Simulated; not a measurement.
# Structure relaxation of In3As

Method: DFT r2SCAN, scalar-relativistic, plane waves, PAW. Cutoff 500 eV, Γ-centred k mesh, Gaussian smearing, no spin polarisation in the final step.

The start puts In3As on the anti-BiF3 (D0_3) structure type (Fm-3m, No. 225), with As in place of Bi, In in place of F, at a guessed volume.

```yaml
crystal:
  lattice:
    - [0.00000, 3.79240, 3.79240]
    - [3.79240, 0.00000, 3.79240]
    - [3.79240, 3.79240, 0.00000]
  atoms:
    - { symbol: In, position: [0.50000, 0.50000, 0.50000] }
    - { symbol: In, position: [0.25000, 0.25000, 0.25000] }
    - { symbol: In, position: [0.75000, 0.75000, 0.75000] }
    - { symbol: As, position: [0.00000, 0.00000, 0.00000] }
```

Steps on the 10×10×10 mesh (4 atoms). 4 of 5 steps are shown, and the free energy counts from the last. Trial steps that were taken back and renewals of the plane-wave basis can be among the rows.

```json
{"step": "1", "ΔF (meV/atom)": "22.1", "V (Å³/atom)": "27.27", "P (GPa)": "-2.97"}
{"step": "2", "ΔF (meV/atom)": "0.0", "V (Å³/atom)": "25.28", "P (GPa)": "-0.32"}
{"step": "3", "ΔF (meV/atom)": "-0.2", "V (Å³/atom)": "25.06", "P (GPa)": "0.06"}
{"step": "5", "ΔF (meV/atom)": "0.0", "V (Å³/atom)": "25.09", "P (GPa)": "-0.01"}
```

A final relaxation ran on a 12×12×12 mesh. The relaxed crystal, Fm-3m (No. 225):

```cif
data_structure
_symmetry_space_group_name_H-M 'Fm-3m'
_symmetry_Int_Tables_number 225
_cell_length_a 7.3479
_cell_length_b 7.3479
_cell_length_c 7.3479
_cell_angle_alpha 90.000
_cell_angle_beta 90.000
_cell_angle_gamma 90.000
_cell_volume 396.73
loop_
_atom_site_label
_atom_site_type_symbol
_atom_site_symmetry_multiplicity
_atom_site_Wyckoff_symbol
_atom_site_fract_x
_atom_site_fract_y
_atom_site_fract_z
_atom_site_occupancy
In1 In 4 b 0.50000 0.00000 0.00000 1
In2 In 8 c 0.25000 0.75000 0.75000 1
As1 As 4 a 0.00000 0.00000 0.00000 1
```

- Volume per atom: 24.80 Å³
- Density: 7.02 g/cm³
- Energy over the elements: 0.14 eV/atom
- Gap on the 12×12×12 mesh: 0 eV (a metal)

The zero of energy is the elements' standard structures at the same level; no fitted shifts are applied.

The final run used a 12×12×12 mesh on its 4-atom cell and 0.10 eV smearing. The k mesh leaves about 4 meV/atom of noise in metals.

Symmetry constrained the relaxation, so the result can be a saddle point.

Cost: 3 runs of about 3.6 core-minutes in all, on Arm Neoverse V2 (shared hosts).